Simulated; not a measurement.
## Reading a calculation: KAcTe₂ (NaFeO2-type structure)

Method: LDA, scalar-relativistic; no spin polarisation; PAW, 600 eV, 6×6×6 k-mesh, Gaussian smearing of 0.05 eV. The datasets are the program's generated set soft_2.

The structure was built from a prototype; whether the compound forms in it isn't claimed.

The relaxed structure (symmetry read at 0.01 Å). The structure is trigonal, space group R-3m (No. 166). The conventional cell has a = 4.730 Å, b = 4.730 Å, c = 23.709 Å, α = 90.00°, β = 90.00°, γ = 120.00°. K (site symmetry -3m) has 6 Te at 3.47 Å as nearest neighbours. Ac (site symmetry -3m) is surrounded by 6 Te at 3.28 Å. Around Te (site symmetry 3m) lie 3 Ac at 3.28 Å and 3 K at 3.47 Å. (Shells end 15 % past the nearest neighbour.)

Should it be a metal or an insulator?

Formal charges K⁺, Ac³⁺, Te²⁻ balance and leave closed shells on every ion, so a band insulator is expected, and the gap is 1.63 eV.

What kind of gap is it?

It is indirect: 1.63 eV, against 2.03 eV for the smallest direct gap. Within 0.6 eV of the edges the projected states are 87 % Te 5p at the top of the valence band and 79 % Ac 6d at the bottom of the conduction band. Crossing the gap moves an electron from the anion's filled p shell to the metal's empty orbitals, as in polar semiconductors.

What fixes the bond lengths?

Shannon's ionic radii give a check on the bond lengths: K⁺ with 6 neighbours 1.38 Å + Te²⁻ 2.21 Å = 3.59 Å against a computed mean of 3.47 Å; Ac³⁺ with 6 neighbours 1.12 Å + Te²⁻ 2.21 Å = 3.33 Å against a computed mean of 3.28 Å. The largest miss is -3 %; bonds shorter than the sum are usual where the bond is partly covalent, as with large, soft anions.

How stiff is it, in energy terms?

B0·V0 = 27.5 GPa × 38.33 Å³ = 6.57 eV/atom sets the scale: near the minimum ΔE ≈ ½ B0 V0 x², with x = V/V0 − 1, and a pressure of 0.27 GPa squeezes the volume by about 1 %. At the ends of the curve: x = −4.1 % predicts 5.6 meV/atom and the run gives 6.1; x = +3.8 % predicts 4.9 meV/atom and the run gives 4.5. The lopsidedness is anharmonic: atoms resist being pushed together more than being pulled apart.

All results together:

| Property | Result |
| --- | --- |
| Volume | 38.28 Å³/atom |
| Band gap | 1.63 eV |
| Smallest direct gap | 2.03 eV |
| f electrons (orthogonalised atomic orbitals) | Ac 0.48 |
| Formation energy from the elements (0 K, uncorrected) | -1.47 eV/atom |
| Bulk modulus (Birch–Murnaghan) | 27 GPa |
| Pressure derivative B0′ | 4.9 |

Semilocal functionals underestimate band gaps, commonly by a third or more. Scalar-relativistic only: spin–orbit splittings of the heavy atoms' levels are missing.

Wall times with 4 atoms in the input, where recorded: LDA fixed-volume relaxation (4 runs), 35 to 45 s each; LDA single point, 48 s. They ran on 4 threads of Arm Neoverse N1. Launch command: `dft run input.yaml --threads 4 --pin off --max-ram 4096MiB --backend cpu --events-out ev --progress --plain --runs-dir out`. The times give a sense of scale, and aren't a controlled comparison. The hosts were shared, so the times are rough. The program was a development build.
